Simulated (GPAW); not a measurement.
AlCl:

```
CELL_PARAMETERS angstrom
0.00000 2.84863 2.84863
2.84863 0.00000 2.84863
2.84863 2.84863 0.00000
ATOMIC_POSITIONS crystal
Al 0.50000 0.50000 0.50000
Cl 0.00000 0.00000 0.00000
```

The cell was built by a generator and needn't be a form met in nature.

Base run:

| Quantity | Value |
| --- | --- |
| Program | GPAW 26.7.0 |
| Functional | PBEsol |
| Potentials or basis | PAW data sets generated in the run's folder for this functional |
| Cutoff | 600 eV |
| Basis | pw |
| k mesh | 8 × 8 × 8 |
| Occupations | fermi-dirac, width 0.05 eV |
| Spin | no spin polarisation |

Its results: band gap on the k mesh 0.68 eV, direct; pressure 3.3 GPa.

Problem. After a change of settings the same cell gave: band gap on the k mesh 0.20 eV, direct; pressure 9.2 GPa. Which change was it?
A. functional from PBEsol to SCAN; potentials or basis from PAW data sets generated in the run's folder for this functional to GPAW PAW data sets (gpaw-data 1.2.1)
B. functional from PBEsol to RPBE; potentials or basis from PAW data sets generated in the run's folder for this functional to the program's PAW data sets (release 1.2.1) made for this functional
C. functional from PBEsol to BLYP
D. functional from PBEsol to LDA; potentials or basis from PAW data sets generated in the run's folder for this functional to the program's PAW data sets (release 1.2.1) made for this functional

Solution. C.

BLYP binds less tightly than PBEsol, so the same cell stands under more pressure.

Runs at the PBE level aren't shown here.

Time and hardware: 8 timed runs behind this (inputs of 2 atoms) needed 13 to 60 s of wall time each (median 15 s), on one thread of Intel Xeon Platinum 8375C (Ice Lake). For example: RPBE single point, 15 s; BLYP single point, 15 s; LDA single point, 15 s; PBEsol single point, 20 s; SCAN single point, 60 s. Each time covers all that its run computed. The hosts were shared, so the times are rough.
